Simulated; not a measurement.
Crystal: HgO, rock salt type, 2 atoms in the cell.

Method: r²SCAN, plane waves, PAW datasets (generated soft set 1) (development build).

Cutoff 500 eV; k-mesh 12×12×12 Γ-centred; Fermi–Dirac smearing of 0.1 eV; no spin polarisation; no spin–orbit coupling.

The fit to the energies gives V₀ = 14.325 Å³/atom (a₀ = 4.857 Å), B₀ = 135 GPa, B₀′ = 5.05.

**Question.** What pressure does the program print at V = 13.710 Å³/atom, and how far above the lowest computed point (V = 14.157 Å³/atom) does the energy lie?

**Answer.** 6.61 GPa and 11.29 meV/atom. All points:

```tsv
V (Å³/atom)	a (Å)	E − E(min) (meV/atom)	P (GPa)
13.710	4.7868	11.29	6.61
14.157	4.8382	0.00	1.64
14.604	4.8887	1.34	-2.47
15.051	4.9380	13.15	-5.88
15.498	4.9865	33.60	-8.69
```

The stress includes the program's correction for the finite plane-wave basis.

This cubic structure is a model: it isn't the usual form of the substance at ambient conditions, and such phases are metastable or hypothetical.
